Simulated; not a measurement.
# GdSe (rocksalt): a single-point run

Wanted: a converged single-point run for GdSe (rocksalt), and a check of what comes out. The structure is shown as the input types it.

Method: Kohn-Sham DFT, with the functional, basis and potentials that each input names.

1 further run of the same task is left out (set aside as unsound or not needed).

## 1. The starting structure

The structure is cubic, space group Fm-3m (No. 225). The conventional cell has a = 5.771 Å, b = 5.771 Å, c = 5.771 Å, α = 90.00°, β = 90.00°, γ = 90.00°. Gd (site symmetry m-3m) has 6 Se at 2.89 Å as nearest neighbours. Se (site symmetry m-3m) has 6 Gd at 2.89 Å as nearest neighbours.

Structure file:

```cif
data_structure
_symmetry_space_group_name_H-M 'P 1'
_symmetry_Int_Tables_number 1
_cell_length_a 4.0807
_cell_length_b 4.0807
_cell_length_c 4.0807
_cell_angle_alpha 60.000
_cell_angle_beta 60.000
_cell_angle_gamma 60.000
_cell_volume 48.05
loop_
_atom_site_label
_atom_site_type_symbol
_atom_site_fract_x
_atom_site_fract_y
_atom_site_fract_z
_atom_site_occupancy
Gd1 Gd 0.50000 0.50000 0.50000 1
Se1 Se 0.00000 0.00000 0.00000 1
```

## 2. Running it

File input.yaml:

```yaml
crystal:
  lattice:
    - [0.0, 2.8855003553, 2.8855003553]
    - [2.8855003553, 0.0, 2.8855003553]
    - [2.8855003553, 2.8855003553, 0.0]
  atoms:
    - { symbol: Gd, position: [0.5, 0.5, 0.5], spin: 7.0 }
    - { symbol: Se, position: [0.0, 0.0, 0.0] }
basis:
  ecutwfc: 420
  ecutrho_ratio: 4
kpoints:
  mp_grid: { grid: [8, 8, 8] }
hamiltonian:
  xc: pbe
  hubbard: { sites: [{ species: Se, l: g, u_eff: 4.0 }] }
scf:
  occupations: { method: gaussian, width: 0.05 }
  max_iter: 100
output:
  forces: true
  stress: true
magnetization:
  spin_polarized: true
```

Launch:

```
$ dft run input.yaml --threads 4 --pin off --max-ram 6144MiB --backend cpu --events-out ev --progress --plain --runs-dir out
```

The log of the run:

```text
Error: YAML parse error: error: line 16 column 12: hamiltonian.hubbard: unknown variant `g`, expected one of `s`, `p`, `d`, `f`
  --> <input>:16:12
   |
14 | hamiltonian:
15 |   xc: pbe
16 |   hubbard: { sites: [{ species: Se, l: g, u_eff: 4.0 }] }
   |            ^ hamiltonian.hubbard: unknown variant `g`, expected one of `s`, `p`, `d`, `f`
17 | scf:
18 |   occupations: { method: gaussian, width: 0.05 }
   |
```

Wall time 0.02 s (4 threads of Arm Neoverse V2, shared host); peak memory 0.022 GiB.

## 3. Diagnosis

The program refused the input before any cycle. It says: «line 16 column 12: hamiltonian.hubbard: unknown variant `g`, expected one of `s`, `p`, `d`, `f`»

In the input, hamiltonian.hubbard.sites is [{species: Se, l: g, u_eff: 4.0}]. There is no such shell to put a U on.

Remedy: set hamiltonian.hubbard.sites to [{species: Gd, l: f, u_eff: 6.0}].

## 4. The mended run

Other changes include scf.max_iter, scf.lower_state_search, output requests, the start file.

input.yaml: that of step 2 with these lines changed.

```diff
@@ -15,6 +15,6 @@
   xc: pbe
-  hubbard: { sites: [{ species: Se, l: g, u_eff: 4.0 }] }
+  hubbard: { sites: [{ species: Gd, l: f, u_eff: 6.0 }] }
 scf:
   occupations: { method: gaussian, width: 0.05 }
-  max_iter: 100
+  lower_state_search: "off"
 output:
@@ -22,3 +22,12 @@
   stress: true
+  eigenvalues: true
+  populations: true
+  hubbard: { sites: [{ species: Gd, l: f }] }
 magnetization:
   spin_polarized: true
+checkpoint:
+  read: start.run
+  write: ck
+  compress: false
+  write_wavefunctions: false
+  write_every: 100000
```

Launch:

```
$ dft run input.yaml --threads 4 --pin off --max-ram 6144MiB --backend cpu --events-out ev --progress --plain --runs-dir out
```

From the output:

```text
[...]
Basis set: ecut = 420 eV, 941 PW (Γ), exchange–correlation on 60×60×60 points (8 copies of the dense FFT grid, shifted against one another)
[...]
Magnetic group: BNS 225.116 (UNI 1618), of the structure as read, at distance tolerance 3.6e-5 Å
k-points: 29 of 512
[...]
SCF iter   1: F=—  HF=-14804.675084 eV  |F-HF|=—  |Δ(HF+E_count)|=         —  Δρ=1.72e-3 (↑1.72e-3 ↓1.48e-3)  dr2=3.30e-4  dr2_m=1.05e-3  M=7.254 μB ∫|m|=7.318 μB  β_m=0.30  ethr=9.63e-7  ⟨swp⟩=2.8  Hψ=9384  notcnv=0
preconditioner: auto → none  [insulator: Δε(μ)=0.084 eV  Ē_g=14.149 eV  σ=0.050 eV  W_gap=0.56  n_scr=14 (ndim 8)  ℏωp=25.1 eV  f_vac=0.000  D(μ)=1.41/eV (n_scr^D=14)  ε∞_Penn≈4.2]
SCF iter   2: F=—  HF=-14804.676253 eV  |F-HF|=—  |Δ(HF+E_count)|=   1.17e-3  Δρ=1.26e-3 (↑1.26e-3 ↓1.12e-3)  dr2=1.49e-4  dr2_m=5.82e-4  M=7.259 μB ∫|m|=7.325 μB  β_m=0.65  ethr=9.63e-7  ⟨swp⟩=2.0  Hψ=1635  notcnv=0
[...]
SCF iter   5: F=—  HF=-14804.677826 eV  |F-HF|=—  |Δ(HF+E_count)|=   3.78e-6  Δρ=4.31e-5 (↑3.89e-5 ↓4.31e-5)  dr2=8.70e-8  dr2_m=7.26e-7  M=7.262 μB ∫|m|=7.338 μB  β_m=0.71  ethr=2.94e-10  ⟨swp⟩=4.5  Hψ=7591  notcnv=0
SCF iter   6: F=-14804.677829 eV  HF=-14804.677829 eV  |F-HF|=1.48e-7  |Δ(HF+E_count)|=   2.88e-6  Δρ=1.27e-5 (↑1.27e-5 ↓1.13e-5)  dr2=1.61e-8  dr2_m=5.81e-8  M=7.262 μB ∫|m|=7.339 μB  ethr=2.56e-10  ⟨swp⟩=6.0  Hψ=6583  notcnv=0
[...]
SCF converged after 6 iterations
Magnetization: 7.2617 μB (20.6309 up, 13.3691 down)
[...]
Free energy (F): -14804.677829 eV
[...]
E sigma→0 (E₀):  -14804.677087 eV
[...]
Fermi energy:    14.534384 eV
[...]
  P = ⅓ Tr σ = 3.1429 GPa (31.429 kbar)
[...]
```

Run time: 1.7 s. Hardware: 4 threads of Arm Neoverse V2, shared host; peak memory 0.42 GiB.

## 5. Outcome

```
                           quantity                      value
                          first try                    refused
                              cause       U on a missing shell
                         second try    converged, 6 SCF cycles
energy (zero set by the potentials)             -14804.6778 eV
                           pressure                   3.14 GPa
                    gap on the mesh  none (metal on this mesh)
                    absolute moment                    7.34 μB
                      largest force                 0.000 eV/Å
```

What this shows: The second try converges in 6 SCF cycles.
